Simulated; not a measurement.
Computed with DFT PBE, scalar-relativistic, plane waves, PAW. Cutoff 420 eV, Γ-centred 6×6×4 mesh (12-atom cell), Gaussian smearing of 0.02 eV, no spin polarisation.

Energies over the elements count from the elements' standard structures at the same level, with no fitted energy shifts.

Question: Give a relaxed trial structure of a triclinic semiconductor with formula Pd₃PtSe₈, with a gap near 0.8 eV, a formation energy near −0.29 eV/atom and about 25 Å³ per atom, in a cell of 12 atoms. Its symmetry should be P-1 (No. 2).

Answer: Pd₃PtSe₈, space group P-1 (No. 2). Pd on its first site is surrounded by 4 Se at 2.46 Å; Pd on its second site has 4 Se at 2.46–2.47 Å; Pt has 4 Se at 2.45 Å; around Se on its first site lie 1 Se at 2.43 Å, 1 Pt at 2.45 Å and 1 Pd at 2.47 Å; 4 more sites not described.

```
Pd Pt Se
1.0
     5.76538    0.00000    0.00000
    -0.00170    5.92405    0.00000
    -0.05639   -0.05656    8.95909
Pd Pt Se
3 1 8
Direct
  0.00000 0.00000 0.00000
  0.50000 0.00000 0.50000
  0.50000 0.50000 0.00000
  0.00000 0.50000 0.50000
  0.11154 0.87914 0.58312
  0.38967 0.12054 0.08258
  0.61277 0.61917 0.41758
  0.88815 0.37954 0.91746
  0.88846 0.12086 0.41688
  0.61033 0.87945 0.91742
  0.38723 0.38083 0.58242
  0.11185 0.62046 0.08254
```

The volume per atom is 25.5 Å³. The density is 6.2 g/cm³ and the energy over the elements is −0.291 eV/atom. The gap on the 6×6×4 mesh of the 12-atom cell is 0.78 eV.

The structure comes from a generated guess, relaxed at this level; another structure or a mixture of phases may lie lower. The answer needn't be unique; the calculation gave this one.

No dispersion correction is applied, so the spacing and binding between layers, chains or molecules are poorly described. Spin–orbit coupling, which can matter for Pt, is left out. Kohn–Sham gaps at this level usually fall short of measured ones. The reference form of Se is held partly by dispersion forces, which this level lacks. Symmetry constrained the relaxation, so the result can be a saddle point.

Wall times with 12 atoms in the input, where recorded: PBE single point, 6 s; PBE cell relaxation, 45 s. They ran on 4 threads of Intel Xeon 6975P-C (Granite Rapids). Launch command: `dft run input.yaml --threads 4 --pin off --max-ram 8192MiB --backend cpu --events-out ev --progress --plain --runs-dir out`. The times give a sense of scale, and aren't a controlled comparison. The hosts were shared with other jobs. The program was a development build.
